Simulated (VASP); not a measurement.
# Nb: energy along a vibration (SMASS = -2)

Nb, P4/nmm (no. 129), 2 atoms in the cell. LDA, energy along a line of displacements; PAW potentials Nb_pv (LDA set).

Space group without the displacement: Im-3m (no. 229); Mode: mode at H; Step along the mode (Å): 0.01.

## Input

INCAR:
```
SYSTEM = Nb
GGA = CA
PREC = Accurate
ENCUT = 320
EDIFF = 1E-8
ALGO = Normal
LREAL = .False.
LASPH = .True.
ISMEAR = 1
SIGMA = 0.15
ISYM = 0
LWAVE = .False.
LCHARG = .False.
IBRION = 0
SMASS = -2
POTIM = 1
NSW = 9
NELMIN = 4
IWAVPR = 11
KPAR = 2
```

KPOINTS:
```
Automatic mesh
0
Gamma
  12 12 12
  0 0 0
```

POSCAR:
```
Nb
1.0
    3.3279000000      0.0000000000      0.0000000000
    0.0000000000      3.3279000000      0.0000000000
    0.0000000000      0.0000000000      3.3279000000
Nb
2
Direct
   -0.0060097960      0.0000000000      0.0000000000
    0.5060097960      0.5000000000      0.5000000000

    0.0050000000   0.0000000000   0.0000000000
   -0.0050000000   0.0000000000   0.0000000000
```

Commands:
```
cat potpaw_LDA.64/Nb_pv/POTCAR > POTCAR
mpirun -np 2 vasp_std > vasp.out
```

## Result

- Harmonic frequency (THz, negative if unstable): 6.08
- Force constant (eV/Å²): 7.03
- Cubic term (eV/Å³): 0.0
- Quartic term (eV/Å⁴): 11

Energy along the mode:

| Displacement (Å) | Energy (meV) |
|---|---|
| -0.040 | 5.654 |
| -0.030 | 3.174 |
| -0.020 | 1.408 |
| -0.010 | 0.351 |
| 0.000 | 0.000 |
| 0.010 | 0.351 |
| 0.020 | 1.408 |
| 0.030 | 3.174 |
| 0.040 | 5.654 |

OSZICAR:
```
N       E                     dE             d eps       ncg     rms          rms(c)
DAV:   1     0.134126473695E+03    0.13413E+03   -0.96872E+03 28208   0.111E+03
DAV:   2    -0.174012673754E+02   -0.15153E+03   -0.14981E+03 27888   0.412E+02
DAV:   3    -0.232477769679E+02   -0.58465E+01   -0.55422E+01 37890   0.661E+01
DAV:   4    -0.233533911672E+02   -0.10561E+00   -0.10448E+00 29886   0.961E+00
DAV:   5    -0.233567906595E+02   -0.33995E-02   -0.33980E-02 41100   0.123E+00    0.243E+01
DAV:   6    -0.224392915457E+02    0.91750E+00   -0.13693E+00 40558   0.132E+01    0.106E+01
DAV:   7    -0.222320910581E+02    0.20720E+00   -0.72108E-01 41041   0.889E+00    0.746E-01
DAV:   8    -0.222259638854E+02    0.61272E-02   -0.17217E-02 33481   0.154E+00    0.138E-01
DAV:   9    -0.222260169073E+02   -0.53022E-04   -0.39801E-04 35045   0.228E-01    0.127E-02
DAV:  10    -0.222260135314E+02    0.33759E-05   -0.12115E-05 37005   0.386E-02    0.148E-02
DAV:  11    -0.222260117229E+02    0.18085E-05   -0.11847E-06 31910   0.981E-03    0.136E-03
DAV:  12    -0.222260115889E+02    0.13404E-06   -0.97031E-08 36747   0.450E-03    0.773E-04
[... left out ...]
DAV:   2    -0.222260210841E+02   -0.23630E-02   -0.25780E-02 28504   0.164E+00    0.551E-02
DAV:   3    -0.222260265967E+02   -0.55126E-05   -0.41139E-04 35845   0.195E-01    0.389E-02
DAV:   4    -0.222260115936E+02    0.15003E-04   -0.10053E-04 28357   0.103E-01    0.112E-02
DAV:   5    -0.222260117676E+02   -0.17397E-06   -0.98150E-06 31843   0.413E-02    0.687E-03
DAV:   6    -0.222260115407E+02    0.22685E-06   -0.13796E-06 34925   0.175E-02    0.785E-04
DAV:   7    -0.222260115735E+02   -0.32766E-07   -0.28336E-07 30856   0.519E-03    0.922E-04
DAV:   8    -0.222260115572E+02    0.16345E-07   -0.57486E-08 30079   0.366E-03    0.587E-05
DAV:   9    -0.222260115579E+02   -0.71896E-09   -0.88015E-09 19845   0.102E-03
      9 T=  1862. E= -.21985275E+02 F= -.22226012E+02 E0= -.22226584E+02  EK= 0.24074E+00 SP= 0.00E+00 SK= 0.00E+00
```

Limits: NELMIN = 4 forces that many electronic steps, so a loose EDIFF looks better here than it is.

VASP 6.6.1 took 418 s on 2 cores (Intel Xeon Platinum 8259CL @ 2.50GHz (Skylake/Cascade Lake)), a shared host.
